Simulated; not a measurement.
# RaBr2 (CdI2 type): other levels of theory at one geometry

An exercise on one series of results from a longer session: the logs are not shown, and one member is left open.

Method: DFT at several levels, plane waves, PAW.

8 further runs of the same task are left out: 1 that didn't finish, 7 set aside as unsound or not needed.

**The structure to begin with**

It takes space group P-3m1 (No. 164, trigonal). The conventional cell has a = 5.129 Å, b = 5.129 Å, c = 7.805 Å, α = 90.00°, β = 90.00°, γ = 120.00°. Around Ra (site symmetry -3m) lie 6 Br at 3.34 Å. Around Br (site symmetry 3m) lie 3 Ra at 3.34 Å.

As a file:

```
CELL_PARAMETERS angstrom
5.12861 0.00000 0.00000
-2.56430 4.44150 0.00000
0.00000 0.00000 7.80467
ATOMIC_POSITIONS crystal
Ra 0.00000 0.00000 0.00000
Br 0.33333 0.66667 0.19718
Br 0.66667 0.33333 0.80282
```

This cell comes from an earlier session at PBE: 59.260 Å³/atom at 0.00 GPa, on a 6×6×4 mesh, gap on the mesh 4.40 eV.

Levels to run: PBE+SOC; r²SCAN; PBEsol; LDA. Hardware: 2 threads of an x86-64 CPU, shared host.

Set-up of the first run:

Input file input.yaml:

```yaml
crystal:
  lattice:
    - [5.1286076308, 0.0, 0.0]
    - [-2.5643038154, 4.4415044943, 0.0]
    - [0.0, 0.0, 7.804674382]
  atoms:
    - { symbol: Ra, position: [0.0, 0.0, 0.0] }
    - { symbol: Br, position: [0.3333333333, 0.6666666667, 0.1971764153] }
    - { symbol: Br, position: [0.6666666667, 0.3333333333, 0.8028235847] }
basis:
  ecutwfc: 600
  ecutrho_ratio: 5
kpoints:
  mp_grid: { grid: [6, 6, 4] }
hamiltonian:
  xc: pbe
scf:
  occupations: { method: gaussian, width: 0.05 }
output:
  forces: true
  stress: true
  eigenvalues: true
  populations: true
  dos: { projected: true, de: 0.02 }
magnetization:
  noncollinear: true
  spin_orbit: true
```

Steps of the session up to this table: PBE+SOC; r²SCAN; PBEsol; LDA.

One of the session's tables, all rows but one given; the rest of the session is left out.

```
  level  gap on the mesh (eV)  pressure (GPa)
    PBE                  4.40             0.0
    LDA                     ?               ?
 PBEsol                  4.38            -0.8
PBE+SOC                  4.31             0.0
 r²SCAN                  5.10            -0.1
```

**Question.** Estimate the row for LDA.

As computed: gap on the mesh (eV): 4.12; pressure (GPa): -1.4. In the column «gap on the mesh (eV)» it is the lowest.

The pressure runs from -1.4 GPa (LDA) to 0.0 GPa (PBE); a negative pressure means that level wants a smaller cell, a positive one a larger cell. The gap is widest with r²SCAN (5.10 eV) and narrowest with LDA (4.12 eV). Total energies of different levels have different zeros and can't be compared.

Wall-clock times with 3 atoms in the input: PBEsol single point, 8.8 s; LDA single point, 9.2 s; r2SCAN single point, 16 s; PBE single point, 49 s; PBE single point with spin-orbit coupling, 54 s. They ran on 2 threads (processor not recorded). Each time covers all that its run computed. The program was a development build.
